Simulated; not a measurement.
As started on an O site in cubic perovskite BaTiO3, 40 atoms, charge −1

All numbers come from an electronic-structure code (PAW, plane waves, no spin–orbit coupling) at the single k point (¼, ¼, ¼) without its symmetry partners. The atoms were relaxed with PBEsol in a fixed cell; other functionals are single points on those atoms unless said otherwise. The valence top and gap of the host come from its small cell on a dense mesh, with the band extrema sought between the mesh points, lined up by the mean potential, PBEsol gap 1.81 eV, HSE06 gap 3.27 eV, r²SCAN gap 2.22 eV. The charge correction uses an assumed dielectric constant of 300.

Cell: a = 7.940 Å, b = 7.940 Å, c = 7.940 Å, α = 90.00°, β = 90.00°, γ = 90.00°.

Nearest atoms after relaxation, from the placed atom (for vacancies from the middle of the vacant sites): Ti at 2.22 Å, Ti at 2.22 Å, Ba at 2.82 Å, O at 2.86 Å, O at 2.86 Å, O at 2.87 Å, O at 2.87 Å, Ba at 2.91 Å.

Chemical potentials μ are those of reference phases of the elements at zero temperature by the same functional (the usual solids, diamond for C, grey Sn, and the molecules H2, N2, O2, F2, Cl2, Br2 and S8).

```
functional  E(defect) − E(host) − Σ nμ + q·E_VBM (eV)  monopole (eV)  alignment (eV)  formation energy at E_F = VBM (eV)  moment (μB)            wall time, shared host
    PBEsol                                      11.35           0.01            0.07                               11.43  0 (no spin)  28 s on NVIDIA H100 (relaxation)
     HSE06                                      12.70           0.01            0.08                               12.79  0 (no spin)               48 s on NVIDIA H100
    r²SCAN                                      12.39           0.01            0.08                               12.48  0 (no spin)    47 s on 2 threads of EPYC 7R13
```

(1) How does the monopole term follow by hand for this cubic cell?

HSE06 one-electron levels near the gap (the ten most localised at most), from the host's valence top, not corrected for the charge's images:

| level (eV) | spin | filling | atoms sharing it | element of the atom with most weight |
| --- | --- | --- | --- | --- |
| -0.23 | both | 2.00 | 22.9 | spread |
| -0.06 | both | 2.00 | 17.0 | spread |
| -0.05 | both | 2.00 | 19.3 | spread |
| 0.04 | both | 2.00 | 19.8 | spread |
| 0.08 | both | 2.00 | 21.6 | spread |
| 0.13 | both | 2.00 | 19.5 | spread |
| 0.15 | both | 2.00 | 21.5 | spread |
| 1.54 | both | 2.00 | 5.6 | As |
| 2.56 | both | 2.00 | 4.3 | As |
| 2.74 | both | 2.00 | 4.0 | As |

r²SCAN one-electron levels near the gap (the ten most localised at most), from the host's valence top, not corrected for the charge's images:

| level (eV) | spin | filling | atoms sharing it | element of the atom with most weight |
| --- | --- | --- | --- | --- |
| -0.19 | both | 2.00 | 22.8 | spread |
| -0.03 | both | 2.00 | 16.3 | spread |
| -0.02 | both | 2.00 | 19.5 | spread |
| 0.07 | both | 2.00 | 19.7 | spread |
| 0.10 | both | 2.00 | 22.0 | spread |
| 0.16 | both | 2.00 | 17.9 | spread |
| 0.18 | both | 2.00 | 21.5 | spread |
| 1.34 | both | 2.00 | 6.0 | As |
| 2.16 | both | 2.00 | 4.6 | As |
| 2.36 | both | 2.00 | 4.2 | As |

The charge may sit partly in a band of the host, at the cell's one k point and not at the band edge; then the formation energy is too high and the charge correction doesn't apply as it stands.

All elements are taken at their own reference at once; growth conditions shift these energies, within the limits that competing phases set.

The ideal cubic host may itself distort, and that gain is in these energies.

One k point and a cell of this size can leave errors of several tenths of an eV in such numbers.

Results:

(1) q²·α·e²/(4πε₀)/(2εL) with the Madelung constant α = 2.837 and e²/4πε₀ = 14.40 eV·Å: 1 × 2.837 × 14.40 / (2 × 300 × 7.940) = 0.01 eV.

The HSE06 levels fit arsenic in the formal state As³⁻: three doubly filled, As-centred levels lie in the gap, as expected for a complete 4p shell on an oxide site. They lie well above the O 2p valence band because arsenic is less electronegative than oxygen and holds its p electrons less tightly. The split into one level at 1.54 eV and a pair at 2.56 and 2.74 eV suggests a p orbital along Ti–As–Ti, stabilised by σ overlap with Ti 3d, and two more weakly bonding π-type orbitals.

r²SCAN keeps this order but places the uppermost level above its conduction-band edge, so the picture of three gap levels rests on HSE06. The two Ti neighbours at 2.22 Å are farther away than in the host's Ti–O bonds, yet close for Ti–As contacts. Compression of the large anion therefore probably adds to the cost of substitution. Without neighbouring charge states, the filled levels give no thermodynamic transition energies.
